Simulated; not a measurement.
**What DFT gives for IrO2**

```
Ir O
1.0
     4.62237    0.00000    0.00000
     0.00000    4.62237    0.00000
     0.00000    0.00000    3.03852
Ir O
2 4
Direct
  0.00000 0.00000 0.00000
  0.50000 0.50000 0.50000
  0.30400 0.30400 0.00000
  0.69600 0.69600 0.00000
  0.80400 0.19600 0.50000
  0.19600 0.80400 0.50000
```

Method: PBEsol, with U = 4.31 eV and J = 0.68 eV on Ir d (all-electron-ortho-atomic projectors), spin-orbit coupling; PAW, plane waves to 420 eV, 4×4×6 Γ-centred mesh, gaussian occupations (width 0.0836 eV), atoms fixed.

The state carries no moments; the state need not be the lowest.

(1) Which element gives electrons and which takes them?

(2) Is the cell too large or too small?

(3) What happens at the Fermi level?

(4) Where is the largest force?

Origin: a known structure type with other elements, at an estimated volume, so it need not be a known compound. Caveats: started without moments under time reversal, so no moment could form; the k mesh is coarse if the cell is a metal.

Results:

(1) Bader charges in e: Ir +1.75, O -0.88. In the mean Ir gives up most and O takes most.

(2) The pressure is -0.8 GPa (compression positive), so with the atoms held at these fractions the cell would first shrink. The principal stresses -6.9, -6.9, 11.5 GPa differ, so its shape would change too.

(3) It is a metal, with about 2.8 states/eV a cell as the mean within 0.25 eV of the Fermi level, mostly O p (51 %) and Ir d (47 %).

(4) The largest is on O4 (and as large on other atoms): 0.19 eV/Å, components (0.13, 0.13, 0.00). It makes 0° with the line to a nearest neighbour, Ir1 at 1.99 Å, pointing towards it.

The run behind this (6 atoms in its input) took 70 s of wall time on 2 threads (processor not recorded). The program was a development build.
